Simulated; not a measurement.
The numbers come from plane-wave PAW DFT: PBE, no spin polarisation, 420 eV, 8×8×7 Γ-centred k points, fermi-dirac occupations (width 0.1 eV). Nothing was relaxed. The cell carries a charge of +2 e on a uniform background.

Computed maps in the lattice plane spanned by a (left to right, 4.68 Å, 14 points from zero) and b (bottom to top, 4.68 Å, 14 points from zero), 120° apart, at height 0.250 along c. The fields are smooth PAW ones with compensation charges, not the true ones near nuclei.

Valence density. Digits on a logarithmic scale: 0 up to 0.03 e/Å³, each further digit a factor of 1.6, 9 from 1.3 e/Å³ up:
```
03799996444431
14899986678752
24799877999952
14677679999951
14676689999730
46887789997311
79997667763114
99996444320037
99974111000269
99841011000379
97421333201379
53125776311355
10259997410122
01599997411210
```

ELF. Ten even steps from '0' (0.00) to '9' (0.84):
```
03995684014430
04888972378960
04789825889970
01353039859950
00220089679810
24783278999300
78995247874004
96883024410048
75871000000179
99840000000499
99400134100389
63005897400157
00079998400000
00699797200000
```

**Question.** The cell is BF$_{3}$. Which atoms lie within 0.2 Å of this plane, and where (fractions of a and b)?

**Answer.** B at (0.33, 0.67), F at (0.05, 0.36), F at (0.64, 0.68), F at (0.32, 0.95). The whole cell:
```
CELL_PARAMETERS angstrom
4.68306 0.00000 0.00000
-2.34153 4.05565 0.00000
0.00000 0.00000 4.98616
ATOMIC_POSITIONS crystal
B 0.33330 0.66670 0.25000
B 0.66660 0.33330 0.75000
F 0.04715 0.36314 0.25000
F 0.68401 0.04715 0.75000
F 0.63686 0.68401 0.25000
F 0.95285 0.63686 0.75000
F 0.31599 0.95285 0.25000
F 0.36314 0.31599 0.75000
```

Origin: a known structure type with other elements, at an estimated volume, so it need not be a known compound. Caveats: many states at the Fermi level without spin polarisation, so a magnetic state may lie lower; atoms or cell far from equilibrium; charged cell with a uniform background.

The run behind this (8 atoms in its input) took 75 s (wall time) on one thread (processor not recorded). The program was a development build.
